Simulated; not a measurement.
# Guessed and relaxed cells of YTl4P

The guess for YTl4P was made by a generator: random cell by space group and Wyckoff sites (P6/mmm, No. 191). Lengths were set from tabulated atomic sizes, so they are only a guess.

start:

Space group P6/mmm (No. 191). a = 6.084 Å, b = 6.084 Å, c = 5.769 Å, α = 90.00°, β = 90.00°, γ = 120.00°
| atom | site | symmetry | x | y | z |
| --- | --- | --- | --- | --- | --- |
| Y | 1b | 6/mmm | 0.0000 | 0.0000 | 0.5000 |
| Tl | 4h | 3m. | 0.3333 | 0.6667 | 0.7416 |
| P | 1a | 6/mmm | 0.0000 | 0.0000 | 0.0000 |

Computed with an electronic-structure code, DFT PBE, scalar-relativistic, plane waves, PAW. Cutoff 420 eV, Gaussian smearing, Γ-centred meshes. Cell and atoms relax first on a coarse mesh, the cell is then made exact in the group found at 0.06 to 0.08 Å, and last on a converged mesh; the steps can't lower the symmetry of their start. No spin polarisation.

end:

Space group P6/mmm (No. 191). a = 5.683 Å, b = 5.683 Å, c = 5.926 Å, α = 90.00°, β = 90.00°, γ = 120.00°
```
atom  site  symmetry       x       y       z
   Y    1b     6/mmm  0.0000  0.0000  0.5000
  Tl    4h       3m. 0.3333  0.6667  0.7532
   P    1a     6/mmm  0.0000  0.0000  0.0000
```

The symmetry stays P6/mmm (No. 191). The volume per atom shrinks by 10.4 %, from 30.8 to 27.6 Å³. The shortest distance goes from 2.79 Å (Tl–Tl) to 2.93 Å (Tl–Tl).

```
Volume per atom                          : 27.62 Å³
Density                                  : 9.39 g/cm³
Energy over the elements                 : +0.01 eV/atom
Gap on the 6×6×6 mesh of the 6-atom cell : 0 eV (a metal)
```

Energies over the elements count from the elements' standard structures at the same level, with no fitted energy shifts. The references include black phosphorus. The formation energy is too near zero to say whether this cell lies below the elements.

The last run used Gaussian smearing of 0.10 eV. For metals, differences of a few meV/atom aren't resolved. Spin–orbit coupling, which can matter for Tl, is left out. The reference form of P is held partly by dispersion forces, which this level lacks. A structure relaxed within its symmetry needn't be a true minimum. Another cell of the same search, in P1, lies 214 meV/atom lower, so this cell isn't the stable form at this level.

Timing: 3 of the runs behind this (PBE cell relaxation; inputs of 6 atoms) took 16 s to 4.6 min of wall time each, on 1 to 4 threads of Intel Xeon at 2.7 GHz. Launch command of the longest: `dft run input.yaml --threads 4 --pin off --max-ram 10240MiB --backend cpu --events-out ev --progress --plain --runs-dir out`. The hosts were shared, so the times are rough. The program was a development build.
